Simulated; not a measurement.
**Two states of CrAuS₂**

```
CELL_PARAMETERS angstrom
1.78358 3.05617 0.00267
-1.77118 3.04901 -0.00290
-1.76387 1.01368 7.22862
ATOMIC_POSITIONS crystal
Au 0.79665 0.35525 0.51363
Cr 0.26624 0.32954 0.99840
S 0.93549 0.07496 0.81358
S 0.75670 0.54840 0.17669
```

Level: r2SCAN; 500 eV; 6×6×3 (shifted by 0.5, 0, 0.5 steps) mesh; fermi-dirac occupations (width 0.1 eV); the program, fixed geometry.

State A: no moments (no spin polarisation). State B: Cr2 up (collinear spin).

Task: Compare the two self-consistent states.

Result: State B is lower by 468.1 meV an atom at zero smearing; in free energy at this smearing B lies -446.4 meV an atom from A.

| state | free energy (meV/atom) | largest moment in a small sphere (μB) | net moment (μB/cell) | gap on mesh (eV) | pressure (GPa) | largest force (eV/Å) |
| --- | --- | --- | --- | --- | --- | --- |
| A | 446.4 | 0.00 | 0.00 | metal | -6.1 | 2.29 |
| B | 0.0 | 2.59 | 3.00 | 0.55 | 0.6 | 2.99 |

Origin: a strained cell with displaced atoms, so it need not be a known compound. Caveats: an odd or shifted mesh can miss the band edges, so this level's true gap may be smaller; no spin-orbit coupling, which can shift this gap by tenths of an eV; atoms or cell far from equilibrium; odd electron count without spin polarisation, so a magnetic state may lie lower; the k mesh is coarse if the cell is a metal.

Run times: of two timed runs behind this (inputs of 4 atoms), the shorter took 50 s of wall time and the longer 71 s, on one thread (processor not recorded). The program was a development build.
